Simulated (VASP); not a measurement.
# SiGe3 (P-4m2) in VASP: notebook

One crystal, SiGe3, is run at these levels: PBE, r2SCAN; tasks: single point.

Program: VASP 6.6.1. These are calculated values, not measurements. Logs are shortened: lines on timing, memory, paths and dates and some standing lists are left out, and cuts for length are marked.

## Step 1: The cell of the first run

It takes space group P-4m2 (No. 115, tetragonal). Conventional cell: a = 4.157 Å, b = 4.157 Å, c = 5.399 Å, α = 90.00°, β = 90.00°, γ = 90.00°. Around Si (site symmetry -4m2) lie 4 Ge at 2.46 Å. Ge (site symmetry 2mm) has 2 Si at 2.46 Å and 2 Ge at 2.50 Å as nearest neighbours. Ge (site symmetry -4m2) is surrounded by 4 Ge at 2.50 Å.

The cell was built by a generator and needn't be a form met in nature.

## Step 2: Single point, PBE (epitaxial_xy strain +4.7%)

Input file INCAR:

```
SYSTEM = SiGe3
PREC     = Accurate       ! precision mode
ENCUT    = 520            ! plane-wave cutoff, eV
EDIFF    = 1E-6           ! SCF threshold, eV
ISMEAR   = -1             ! smearing method
SIGMA    = 0.02           ! smearing width, eV
LREAL    = .False.        ! projectors in reciprocal space
LASPH    = .True.         ! aspherical terms in the spheres
NELM     = 100            ! most SCF steps
ALGO     = Fast           ! electronic algorithm
ISIF     = 2              ! what is computed and relaxed
LWAVE    = .False.        ! write WAVECAR
LCHARG   = .True.         ! write CHGCAR
GGA      = PE             ! functional
LELF     = .True.         ! ELF
LVHAR    = .True.       
NBANDS   = 31             ! bands
```

Input file KPOINTS:

```
regular mesh
0
Gamma
  6 6 6
  0 0 0
```

Input file POSCAR:

```
SiGe3
1.0
    4.1568903570      0.0000000000      0.0000000000
    0.0000000000      4.1568903570      0.0000000000
    0.0000000000      0.0000000000      5.3986896190
Si Ge
1 3
Direct
    0.0000000000      0.0000000000      0.0000000000
    0.0000000000      0.5000000000      0.2439064404
    0.5000000000      0.5000000000      0.5000000000
    0.5000000000      0.0000000000      0.7560935596
```

Potentials or basis: VASP PAW PBE potentials, release 64 (Si, Ge_d).

Command:

```
cat potpaw_PBE.64/Si/POTCAR potpaw_PBE.64/Ge_d/POTCAR > POTCAR
mpirun -np 1 vasp_std > vasp.out
```

OUTCAR:

```text
SYSTEM = SiGe3
   PREC = Accurate
   ENCUT = 520
   EDIFF = 1E-6
   ISMEAR = -1
   LREAL = .False.
   LASPH = .True.
   NELM = 100
   ISIF = 2
   GGA = PE

 ion  position               nearest neighbor table
   1  0.000  0.000  0.000-   4 2.46   4 2.46   2 2.46   2 2.46
   2  0.000  0.500  0.244-   1 2.46   1 2.46   3 2.50   3 2.50
   3  0.500  0.500  0.500-   2 2.50   2 2.50   4 2.50   4 2.50
   4  0.500  0.000  0.756-   1 2.46   1 2.46   3 2.50   3 2.50

  LATTYP: Found a simple tetragonal cell.
 ALAT       =     4.1568903570
 C/A-ratio  =     1.2987327438

  Lattice vectors:

 A1 = (   4.1568903570,   0.0000000000,   0.0000000000)
 A2 = (   0.0000000000,   4.1568903570,   0.0000000000)
 A3 = (   0.0000000000,   0.0000000000,   5.3986896190)

Analysis of symmetry for initial positions (statically):
=====================================================================
 Subroutine PRICEL returns:
 Original cell was already a primitive cell.

 Routine SETGRP: Setting up the symmetry group for a
 simple tetragonal supercell.

 Subroutine GETGRP returns: Found  8 space group operations
 (whereof  8 operations were pure point group operations)
 out of a pool of 16 trial point group operations.

The static configuration has the point symmetry D_2d.

Analysis of symmetry for dynamics (positions and initial velocities):
=====================================================================
 Subroutine PRICEL returns:
 Original cell was already a primitive cell.

 Routine SETGRP: Setting up the symmetry group for a
 simple tetragonal supercell.

 Subroutine GETGRP returns: Found  8 space group operations
 (whereof  8 operations were pure point group operations)
 out of a pool of 16 trial point group operations.

The dynamic configuration has the point symmetry D_2d.

 Subroutine INISYM returns: Found  8 space group operations
 (whereof  8 operations are pure point group operations),
 and found     1 'primitive' translations

----------------------------------------------------------------------------------------

                                     Primitive cell

  volume of cell :      93.2879

  direct lattice vectors                    reciprocal lattice vectors
     4.156890357  0.000000000  0.000000000     0.240564440  0.000000000  0.000000000
     0.000000000  4.156890357  0.000000000     0.000000000  0.240564440  0.000000000
     0.000000000  0.000000000  5.398689619     0.000000000  0.000000000  0.185230134

  length of vectors
     4.156890357  4.156890357  5.398689619     0.240564440  0.240564440  0.185230134

  position of ions in fractional coordinates (direct lattice)
     0.000000000  0.000000000  0.000000000
     0.000000000  0.500000000  0.243906440
     0.500000000  0.500000000  0.500000000
     0.500000000  0.000000000  0.756093560

  ion indices of the primitive-cell ions
   primitive index   ion index
                 1           1
                 2           2
                 3           3
                 4           4

----------------------------------------------------------------------------------------

 KPOINTS: regular mesh

Automatic generation of k-mesh.
 Grid dimensions read from file:
 generate k-points for:    6    6    6

 Generating k-lattice:

  Cartesian coordinates                     Fractional coordinates (reciprocal lattice)
     0.040094073  0.000000000  0.000000000     0.166666667  0.000000000  0.000000000
     0.000000000  0.040094073  0.000000000     0.000000000  0.166666667  0.000000000
     0.000000000  0.000000000  0.030871689     0.000000000  0.000000000  0.166666667

  Length of vectors
     0.040094073  0.040094073  0.030871689

  Shift w.r.t. Gamma in fractional coordinates (k-lattice)
     0.000000000  0.000000000  0.000000000

 Subroutine IBZKPT returns following result:
 ===========================================

 Found     40 irreducible k-points:

 Following reciprocal coordinates:
            Coordinates               Weight
  0.000000  0.000000  0.000000      1.000000
  0.166667  0.000000  0.000000      4.000000
  0.333333  0.000000  0.000000      4.000000
  0.500000  0.000000  0.000000      2.000000
  0.166667  0.166667  0.000000      4.000000
  0.333333  0.166667  0.000000      8.000000
[... 16 lines left out ...]
  0.333333  0.000000  0.333333      8.000000
  0.500000  0.000000  0.333333      4.000000
 [... further k-points ...]
   k-points           NKPTS =     40   k-points in BZ     NKDIM =     40   number of bands    NBANDS=     31
   number of dos      NEDOS =    301   number of ions     NIONS =      4
   total plane-waves  NPLWV =  40960
   dimension x,y,z NGX =    32 NGY =   32 NGZ =   40
   dimension x,y,z NGXF=    64 NGYF=   64 NGZF=   80
   ions per type =               1   3
   NGX,Y,Z   is equivalent  to a cutoff of  12.80, 12.80, 12.32 a.u.
   NGXF,Y,Z  is equivalent  to a cutoff of  25.60, 25.60, 24.64 a.u.
 SYSTEM =  SiGe3
   PREC   = accura    normal or accurate (medium, high low for compatibility)
   ISTART =      0    job   : 0-new  1-cont  2-samecut
   ICHARG =      2    charge: 1-file 2-atom 10-const
   ISPIN  =      1    spin polarized calculation?
   LNONCOLLINEAR =      F non collinear calculations
   LSORBIT =      F    spin-orbit coupling
   LASPH  =      T    aspherical Exc in radial PAW
   ENCUT  =  520.0 eV  38.22 Ry    6.18 a.u.   7.73  7.73 10.04*2*pi/ulx,y,z
   NELM   =    100;   NELMIN=  2; NELMDL= -5     # of ELM steps
   EDIFF  = 0.1E-05   stopping-criterion for ELM
   LREAL  =      F    real-space projection
   EDIFFG = 0.1E-04   stopping-criterion for IOM
   NSW    =      0    number of steps for IOM
   IBRION =     -1    ionic relax: 0-MD 1-quasi-New 2-CG
   NFREE  =      0    steps in history (QN), initial steepest desc. (CG)
   ISIF   =      2    stress and relaxation
   ISYM   =      2    0-nonsym 1-usesym 2-fastsym
   POTIM  = 0.5000    time-step for ionic-motion
   TEBEG  =    0.0;   TEEND  =   0.0 temperature during run
   PSTRESS=    0.0 pullay stress
   NELECT =      46.0000    total number of electrons
   NUPDOWN=      -1.0000    fix difference up-down
   EMIN   =  10.00;   EMAX   =-10.00  energy-range for DOS
   EFERMI =   0.00;   METHOD = LEGACY
   ISMEAR =    -1;   SIGMA  =   0.02  broadening in eV -4-tet -1-fermi 0-gaus
   EFERMI_NEDOS =   21; number of points for ismear=-14 and -15
   IALGO  =     68    algorithm
   IMIX   =      4    mixing-type and parameters
     AMIX     =   0.40;   BMIX     =  1.00
     AMIX_MAG =   1.60;   BMIX_MAG =  1.00
  volume/ion in A,a.u.               =      23.32       157.38
  Fermi-wavevector in a.u.,A,eV,Ry     =   1.293359  2.444093 22.759504  1.672776
  Thomas-Fermi vector in A             =   2.425009
   LORBIT       =      0    0 simple, 1 ext, 2 COOP (PROOUT), +10 PAW based schemes
   GGA     = PE    functional components
   LHFCALC =     F    Hartree Fock is set to
   AEXX    =    0.0000 exact exchange contribution
   IVDW    =     0    specifies the selected vdW correction
   LEPSILON=     F    determine dielectric tensor
   LRPA    =     F    only Hartree local field effects (RPA)
 non-spin polarized calculation
 RMM-DIIS sequential band-by-band and
  energy-cutoff  :      520.00
  volume of cell :       93.29
 maximum number of plane-waves:      2532
 NGX is ok and might be reduce to    32
   NGX = 15   NGY = 15   NGZ = 21

 number of electron      46.0000052 magnetization

 Free energy of the ion-electron system (eV)
  ---------------------------------------------------
  ext. energy  EPLUGINS =         0.00000000
  ---------------------------------------------------
  free energy    TOTEN  =       -18.79591223 eV

  energy without entropy =      -18.79561559  energy(sigma->0) =      -18.79576391

 E-fermi :   4.6825     XC(G=0):  -9.5527

 val. band max:        4.4432357781   @ k =   0.0000   0.0000   0.0000
 cond. band min:       4.6841094403   @ k =   0.5000   0.0000   0.5000
 fundamental gap:      0.2408736622
 Fermi energy:         4.6824785897

 k-point     1 :       0.0000    0.0000    0.0000
  band No.  band energies     occupation
      1     -19.9919      2.00000
      2     -19.9919      2.00000
      3     -19.9592      2.00000
      4     -19.9380      2.00000
      5     -19.9172      2.00000
      6     -19.8578      2.00000
[... 23 lines left out ...]
     30      11.2583      0.00000
     31      12.5773      0.00000

 k-point     2 :       0.1667    0.0000    0.0000
  band No.  band energies     occupation
      1     -20.0003      2.00000
      2     -19.9931      2.00000
      3     -19.9601      2.00000
      4     -19.9260      2.00000
      5     -19.9162      2.00000
      6     -19.8577      2.00000
[... 23 lines left out ...]
     30      11.6767      0.00000
     31      12.1932      0.00000

 k-point     3 :       0.3333    0.0000    0.0000
  band No.  band energies     occupation
      1     -20.0037      2.00000
      2     -19.9952      2.00000
      3     -19.9699      2.00000
      4     -19.9149      2.00000
      5     -19.9145      2.00000
      6     -19.8590      2.00000
[... 23 lines left out ...]
     30      10.6765      0.00000
     31      10.9815      0.00000

 k-point     4 :       0.5000    0.0000    0.0000
  band No.  band energies     occupation
      1     -19.9972      2.00000
      2     -19.9962      2.00000
      3     -19.9822      2.00000
      4     -19.9138      2.00000
      5     -19.9137      2.00000
      6     -19.8594      2.00000
[... 23 lines left out ...]
     30       9.8981      0.00000
     31      10.2833      0.00000

 k-point     5 :       0.1667    0.1667    0.0000
  band No.  band energies     occupation
      1     -20.0031      2.00000
      2     -19.9990      2.00000
      3     -19.9601      2.00000
      4     -19.9166      2.00000
      5     -19.9126      2.00000
      6     -19.8592      2.00000
[... 23 lines left out ...]
     30      10.8201      0.00000
     31      10.9639      0.00000
[... 542 lines left out ...]
     30      11.5971      0.00000
     31      11.6175      0.00000

 k-point    22 :       0.1667    0.0000    0.3333
  band No.  band energies     occupation
      1     -20.0001      2.00000
      2     -19.9928      2.00000
      3     -19.9608      2.00000
      4     -19.9264      2.00000
      5     -19.9161      2.00000
      6     -19.8566      2.00000
[... 23 lines left out ...]
     30      10.2602      0.00000
     31      10.5938      0.00000

 k-point    23 :       0.3333    0.0000    0.3333
  band No.  band energies     occupation
      1     -20.0033      2.00000
      2     -19.9944      2.00000
      3     -19.9704      2.00000
      4     -19.9158      2.00000
      5     -19.9152      2.00000
      6     -19.8587      2.00000
[... 23 lines left out ...]
     30      10.2568      0.00000
     31      11.5563      0.00000

 k-point    24 :       0.5000    0.0000    0.3333
  band No.  band energies     occupation
      1     -19.9968      2.00000
      2     -19.9952      2.00000
      3     -19.9824      2.00000
      4     -19.9157      2.00000
      5     -19.9138      2.00000
      6     -19.8597      2.00000
[... 23 lines left out ...]
     30      12.1070      0.00000
     31      12.3232      0.00000

 [... further k-points ...]

------------------------ aborting loop because EDIFF is reached ----------------------------------------

  FORCE on cell =-STRESS in cart. coord.  units (eV):
  Direction    XX          YY          ZZ          XY          YZ          ZX
  --------------------------------------------------------------------------------------
  -------------------------------------------------------------------------------------
  Total       -1.8767276     -1.8767276      1.1362293      0.0000000      0.0000000      0.0000000
  in kB      -32.2319311    -32.2319311     19.5142150      0.0000000      0.0000000      0.0000000
  external PRESSURE =     -14.9832157 kB  Pullay stress =       0.0000000 kB

 VOLUME and BASIS-vectors are now :
 -----------------------------------------------------------------------------
  energy-cutoff  :      520.00
  volume of cell :       93.29
      direct lattice vectors                 reciprocal lattice vectors
     4.156890357  0.000000000  0.000000000     0.240564440  0.000000000  0.000000000
     0.000000000  4.156890357  0.000000000     0.000000000  0.240564440  0.000000000
     0.000000000  0.000000000  5.398689619     0.000000000  0.000000000  0.185230134

 POSITION                                       TOTAL-FORCE (eV/Angst)
 -----------------------------------------------------------------------------------
      0.00000      0.00000      0.00000        -0.000000      0.000000      0.000000
      0.00000      2.07845      1.31678        -0.000000      0.000000     -0.048227
      2.07845      2.07845      2.69934        -0.000000     -0.000000      0.000000
      2.07845      0.00000      4.08191         0.000000      0.000000      0.048227
 -----------------------------------------------------------------------------------
    total drift:                                0.000000      0.000000     -0.000000

  FREE ENERGIE OF THE ION-ELECTRON SYSTEM (eV)
  ---------------------------------------------------
  free  energy   TOTEN  =       -18.7959122277 eV

  energy  without entropy=      -18.7956155931  energy(sigma->0) =      -18.79576391
```

It took 59 s on 1 thread of Intel Xeon Platinum 8488C (Sapphire Rapids), shared host; peak memory 0.24 GiB.

Results:

| Item | Value |
| --- | --- |
| Free energy | -18.7959 eV |
| Pressure | -1.5 GPa |
| Largest force | 0.048 eV/Å |
| Band gap on the k mesh | none (metal or under the smearing width) |

Forces in eV/Å, atoms in the order of the input:
```
Si   0.000  0.000  0.000
Ge   0.000  0.000 -0.048
Ge   0.000  0.000  0.000
Ge   0.000  0.000  0.048
```

## Step 3: Single point, PBE (hydrostatic strain +2.6%)

Input file INCAR:

```
SYSTEM = SiGe3
  PREC = Accurate
  ENCUT = 520
  EDIFF = 1E-7
  ISMEAR = -1
  SIGMA = 0.02
  LREAL = .False.
  LASPH = .True.
  NELM = 100
  ALGO = Fast
  ISIF = 2
  LWAVE = .False.
  LCHARG = .True.
  GGA = PE
  LELF = .True.
  LVHAR = .True.
  NBANDS = 31
```

Input file KPOINTS:

```
Automatic mesh
0
Gamma
  6 6 6
  0 0 0
```

Input file POSCAR:

```
SiGe3
1.0
    4.0739192859      0.0000000000      0.0000000000
    0.0000000000      4.0739192859      0.0000000000
    0.0000000000      0.0000000000      5.7405163208
Si Ge
1 3
Direct
    0.0000000000      0.0000000000      0.0000000000
    0.0000000000      0.5000000000      0.2442925744
    0.5000000000      0.5000000000      0.5000000000
    0.5000000000      0.0000000000      0.7557074256
```

Potentials or basis: VASP PAW PBE potentials, release 64 (Si, Ge_d).

Command:

```
cat potpaw_PBE.64/Si/POTCAR potpaw_PBE.64/Ge_d/POTCAR > POTCAR
mpirun -np 1 vasp_std > vasp.out
```

It took 1.7 min on 1 thread of Intel Xeon Platinum 8488C (Sapphire Rapids), shared host; peak memory 0.25 GiB.

Results (log left out):

```
Free energy            : -18.8570 eV
Pressure               : -2.5 GPa
Largest force          : 0.059 eV/Å
Band gap on the k mesh : 0.06 eV, direct
```

Forces on the atoms (eV/Å):
```
Si   0.000  0.000  0.000
Ge   0.000  0.000 -0.059
Ge   0.000  0.000  0.000
Ge   0.000  0.000  0.059
```

Levels at points of the mesh, in eV from the valence-band top:
```tsv
k point	band 20	band 21	band 22	band 23	band 24	band 25	band 26	band 27
(0.00, 0.00, 0.00)	-2.80	-0.02	0.00	0.00	0.06	0.77	0.93	2.51
(0.50, 0.00, 0.00)	-3.53	-3.44	-1.52	-1.21	1.82	2.08	4.48	4.66
(0.50, 0.50, 0.00)	-2.84	-2.76	-2.76	-2.68	0.63	0.80	0.80	1.26
(0.00, 0.00, 0.50)	-1.98	-1.98	-1.70	-1.70	0.90	1.27	2.69	2.78
(0.50, 0.00, 0.50)	-1.44	-1.26	-1.21	-1.10	0.06	0.48	3.41	3.55
(0.50, 0.50, 0.50)	-3.57	-3.54	-3.52	-3.52	4.05	4.05	4.22	4.48
```

A k mesh can miss the band edges.

(Part 1 of 2 ends here.)
